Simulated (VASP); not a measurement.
BeTlCl2:

```
Be Tl Cl
1.0
     3.24002   -1.85696    0.00000
     3.24002    1.85696    0.00000
    -0.09172    0.00000    8.94999
Be Tl Cl
1 1 2
Direct
  0.00000 0.00000 0.00000
  0.50000 0.50000 0.50000
  0.33240 0.33240 0.87714
  0.66760 0.66760 0.12286
```

The cell was built by a generator and needn't be a form met in nature.

| Item | Value |
| --- | --- |
| Program | VASP 6.6.1 |
| Task | relaxation of cell and atoms |
| Functional | PBE |
| Potentials or basis | VASP PAW PBE potentials, release 64 (Be, Tl_d, Cl) |
| Cutoff | 600 eV |
| k mesh | 8 × 8 × 3 |
| Occupations | gaussian, width 0.05 eV |
| Spin | no spin polarisation |

At the start: pressure -3.7 GPa; volume 26.92 Å³/atom.

Task: How do energy, volume and symmetry change on relaxing?

Result: Over 24 steps the energy falls by 222.8 meV/atom and the volume is 27.79 Å³/atom (+3.2 %); space group C2/m (No. 12, to 0.05 Å).

Step by step:
| step | energy change (eV) | largest force (eV/Å) | pressure (GPa) | volume (Å³) |
| --- | --- | --- | --- | --- |
| 1 | 0.0000 | 0.4389 | -3.74 | 107.70 |
| 2 | -0.4654 | 0.5414 | -1.77 | 98.00 |
| 3 | -0.6888 | 0.5859 | 1.41 | 89.62 |
| 4 | -0.7019 | 0.5873 | 3.16 | 86.27 |
| 5 | -0.7696 | 0.5583 | 0.86 | 89.17 |
| 6 | -0.7799 | 0.2790 | 1.35 | 88.41 |
| 7 | -0.8034 | 0.2935 | 0.22 | 91.23 |
| 8 | -0.8083 | 0.3037 | -0.53 | 93.44 |
| 9 | -0.8279 | 0.1530 | -0.24 | 94.30 |
| 10 | -0.8471 | 0.2200 | 0.54 | 96.15 |
| 11 | -0.8639 | 0.1104 | 0.36 | 97.79 |
| 12 | -0.8801 | 0.1112 | 0.11 | 101.22 |
| 13 | -0.8806 | 0.1509 | 0.08 | 101.84 |
| 14 | -0.8841 | 0.1115 | 0.06 | 103.10 |
| 15 | -0.8895 | 0.0341 | 0.04 | 106.90 |
| 16 | -0.8896 | 0.0636 | 0.04 | 107.83 |
| 17 | -0.8910 | 0.0135 | -0.09 | 110.02 |
| 18 | -0.8911 | 0.0221 | -0.10 | 110.34 |
| 19 | -0.8909 | 0.0420 | -0.13 | 110.97 |
| 20 | -0.8907 | 0.0022 | 0.12 | 112.02 |
| 21 | -0.8911 | 0.0245 | -0.04 | 111.37 |
| 22 | -0.8912 | 0.0265 | 0.04 | 111.05 |
| 23 | -0.8913 | 0.0109 | 0.01 | 111.15 |
| 24 | -0.8913 | 0.0077 | -0.02 | 111.18 |

Final structure:
```xyz
4
Lattice="2.8368 -1.6397 0.0165 2.8368 1.6397 0.0165 -0.0241 0.0000 11.9511" Properties=species:S:1:pos:R:3 pbc="T T T"
Be    0.0000    0.0000    0.0000
Tl    2.8247    0.0000    5.9921
Cl    1.8696    0.0000   10.7077
Cl    3.7798    0.0000    1.2765
```

Caveat: this functional lacks dispersion, which binds the layers, so the pressure and a relaxed spacing across them are unreliable; an odd number of electrons without spin polarisation forces a metal; a magnetic or distorted state may lie lower.

Timing: the PBE cell relaxation behind this (4 atoms in its input) took 26 min on one MPI rank of Intel Xeon Platinum 8375C (Ice Lake). The command was `mpirun -np 1 vasp_std > vasp.out`. The host was shared, so the time is rough.
